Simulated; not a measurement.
# Ti2O3: 47Ti nuclear quadrupole resonance

Cell: a COD entry, ions relaxed with PBE at fixed cell.

```
Ti O
1.0
     2.57450    1.48639    4.54733
    -2.57450    1.48639    4.54733
     0.00000   -2.97278    4.54733
Ti O
4 6
Cartesian
  0.0000 0.0000 11.5428
  0.0000 0.0000 8.9201
  0.0000 0.0000 2.0991
  0.0000 0.0000 4.7218
  -0.9638 -1.4864 5.6842
  1.7692 -0.0915 5.6842
  -0.8053 1.5779 5.6842
  0.9638 1.4864 7.9578
  -1.7692 0.0915 7.9578
  0.8053 -1.5779 7.9578
```

Sites (sets of like atoms) are named by element and the number of their first atom in this list.

The numbers come from a DFT calculation (PBEsol, plane waves and PAW, scalar-relativistic, collinear spin, 420 eV cutoff, Γ-centred 9×9×9 k-points, Fermi–Dirac smearing 0.05 eV). Start moments as typed (μB): 1 on each Ti, none on the rest.

47Ti: I = 5/2, Q = 302.0 mb (year-2017 value). Static lattice, zero field.

(1) The simulated lines lie at 1.90, 3.80 MHz. What are |C_Q|, η and |V_zz| at Ti?

Answers

(1) For I = 5/2 and η = 0 the lines are 3|C_Q|/20 and twice that; η pulls their ratio below 2. Here |C_Q| = 12.7 MHz, η = 0.00 and |V_zz| = 1.73 × 10²¹ V/m². The calculation gives V_zz negative; the lines don't show the sign. The site has 6 O at 2.02–2.08 Å.

An axis of threefold or higher order runs through Ti, so V_zz lies along it and η is zero.

At this cell the PBEsol pressure is -6 GPa, so with PBEsol the cell would shrink if it were relaxed. The run finds no gap above 0.1 eV (a metal, or nearly one), so the gradients can move by 10 % or more with the k-mesh. Semilocal functionals can leave a metal where correlation in the d or f shell opens a gap in the real compound, and that would change the values at and beside Ti. The start moments die out, and the run ends without spin.

Cost: the run behind this (10 atoms in its input) needed 27 s (wall time) on 4 threads of Intel Xeon Platinum 8259CL (Skylake/Cascade Lake), with a peak memory of 1 GiB. Command: `dft run input.yaml --threads 4 --pin off --max-ram 8192MiB --backend cpu --events-out ev --progress --plain --runs-dir out`. The host was shared, so the time is rough. The program was a development build.
